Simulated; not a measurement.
input.yaml

```yaml
crystal:
  lattice:
    - [4.474663856, 0.0, 0.0]
    - [0.0, 4.474663856, 0.0]
    - [0.0, 0.0, 4.474663856]
  atoms:
    - { symbol: Mn, position: [0.0, 1.0, 0.0] }
    - { symbol: Mn, position: [0.5, 0.5, 0.5] }
    - { symbol: Mn, position: [0.25, 0.0, 0.5] }
    - { symbol: Mn, position: [0.75, 0.0, 0.5] }
    - { symbol: Mn, position: [0.5, 0.25, 1.0] }
    - { symbol: Mn, position: [0.5, 0.75, 1.0] }
    - { symbol: Mn, position: [1.0, 0.5, 0.25] }
    - { symbol: Mn, position: [1.0, 0.5, 0.75] }
hamiltonian:
  xc: blyp
  pseudopotentials:
    kind: paw
    paw:
      Mn: "pseudopotentials/Mn.paw"
basis:
  ecutwfc: 420
  fft_grid_basis: typed
kpoints:
  mp_grid: { grid: [8, 8, 8], shift: [0, 0, 0] }
magnetization:
  spin_polarized: false
scf:
  occupations: { method: fermi_dirac, width: 0.1 }
```

and its output:

```
Engine: dft, aarch64-unknown-linux-gnu
Pseudopotentials: kind: paw
Pseudopotential: Mn, paw, valence charge 15, recommended cutoff 420 eV (normal) 
Functional definition: BLYP
  parameter beta = 0.0042
  parameter a = 0.04918
  parameter b = 0.132
  parameter c = 0.2533
  parameter d = 0.349
  exchange = b88_x(beta = beta)
  correlation = lyp_c(a = a, b = b, c = c, d = d)
Crystal: 8 atoms, lattice volume = 89.594 Å³
Basis set: ecut = 420 eV, 1743 PW (Γ), exchange–correlation on 60×60×60 points (8 copies of the dense FFT grid, shifted against one another)
Bands: 72, of which v1, the nominal top of the filled ones, is band 60 counted from 1 (59 counted from 0)
Symmetry: 48 space group operations
Space group: Pm-3n (ITA 223), of the structure as read, at distance tolerance 4.5e-5 Å
k-points: 35 of 512
Non-local potential: Mn, projectors of the file, l = 0: 3, l = 1: 2, l = 2: 3, l = 3: 1
PAW form: soft (Blöchl's): semilocal exchange-correlation on the pseudo side does not see the compensation charge
PAW frozen core: Mn, regenerated for the run's functional, and the local potential with it (the file was generated under x = pbe(κ = 0.804, μ = 0.2195149727645171), c = pbe(β = 0.06672455060314922))
PAW one-centre angular grid: Mn, 590 points (default); XC on 64 Gauss nodes
Initial density: superposition of atomic densities (neutral atoms: chi_scale 0, normalization atom), corrected by the library's trained network
Initial wavefunctions: pseudopotential atomic-orbital guess
Functional: x = b88, c = lyp
SCF iter   1: F=—  HF=-31248.497276 eV  |F-HF|=—  |Δ(HF+E_count)|=         —  Δρ=3.03e-2  dr2=6.26e-1  ethr=1.77e-3  ⟨swp⟩=4.0  Hψ=7201  notcnv=0
SCF iter   2: F=—  HF=-31248.372816 eV  |F-HF|=—  |Δ(HF+E_count)|=   1.24e-1  Δρ=6.58e-3  dr2=2.42e-2  ethr=5.21e-4  ⟨swp⟩=2.1  Hψ=4237  notcnv=0
SCF iter   3: F=—  HF=-31248.367240 eV  |F-HF|=—  |Δ(HF+E_count)|=   5.58e-3  Δρ=3.92e-3  dr2=1.07e-2  ethr=2.02e-5  ⟨swp⟩=2.1  Hψ=4841  notcnv=0
SCF iter   4: F=—  HF=-31248.367206 eV  |F-HF|=—  |Δ(HF+E_count)|=   3.40e-5  Δρ=1.29e-3  dr2=5.44e-4  ethr=8.92e-6  ⟨swp⟩=2.0  Hψ=3486  notcnv=0
SCF iter   5: F=—  HF=-31248.367490 eV  |F-HF|=—  |Δ(HF+E_count)|=   2.84e-4  Δρ=2.24e-4  dr2=1.43e-5  ethr=4.54e-7  ⟨swp⟩=2.0  Hψ=4074  notcnv=0
SCF iter   6: F=—  HF=-31248.367546 eV  |F-HF|=—  |Δ(HF+E_count)|=   5.62e-5  Δρ=8.60e-5  dr2=4.90e-6  ethr=1.19e-8  ⟨swp⟩=2.0  Hψ=4652  notcnv=0
SCF iter   7: F=—  HF=-31248.367547 eV  |F-HF|=—  |Δ(HF+E_count)|=   8.31e-7  Δρ=2.81e-5  dr2=5.82e-7  ethr=4.08e-9  ⟨swp⟩=2.0  Hψ=3360  notcnv=0
SCF iter   8: F=-31248.367547 eV  HF=-31248.367547 eV  |F-HF|=6.92e-9  |Δ(HF+E_count)|=   2.99e-8  Δρ=4.23e-6  dr2=1.49e-8  ethr=8.33e-11  ⟨swp⟩=3.0  Hψ=6110  notcnv=0
SCF 1 converged in 8 iterations: F = -31248.367547 eV  dr2 = 1.49e-8
SCF converged after 8 iterations
Free energy (F): -31248.367547 eV
Harris-Foulkes:  -31248.367547 eV  (|F-HF|=6.92e-9)
Internal energy: -31247.875260 eV  (E = F + TS)
E sigma→0 (E₀):  -31248.121403 eV
Entropy (-TS):   -0.492287 eV (-61.536 meV/atom)
Fermi energy:    20.005243 eV
--- Per-component energies (eV) ---
  E_band       = -1308.151679
  E_kinetic    = 2465.449713
  E_local      = -12946.419175  (includes V_loc(G=0)·N_el)
  E_nonlocal   = 1891.715241
  E_hartree    = 5393.288912
  E_xc         = -908.399464
  E_vxc        = -1161.365865  (∫ρ·V_xc dr)
  E_paw        = -10451.293821  (= ΣΔE_a)
  E_vpaw       = -2344.108635  (= ΣTr[D̂ρ^β])
  E_aug_tail   = -0.000075  (compensation charges beyond the density's cutoff)
  E_ewald      = -16692.315648
  E_core_change = 0.099059  (= ΣΔE_core)
  E_smearing   = -0.492287  (= −TS)
  E_closure    = -0.000000  (closes the sum)
  Σ components = -31248.367547   (vs F -31248.367547, Δ=0.00e0)
```

Launched by

```sh
dft run input.yaml --threads 4 --pin off --max-ram 8192MiB --backend cpu --events-out ev --progress --plain --runs-dir out
```

On 4 threads of Arm Neoverse V1 (shared host) this took about 3.5 s of wall time and 13 s of CPU time, with 0.53 GiB at the peak.
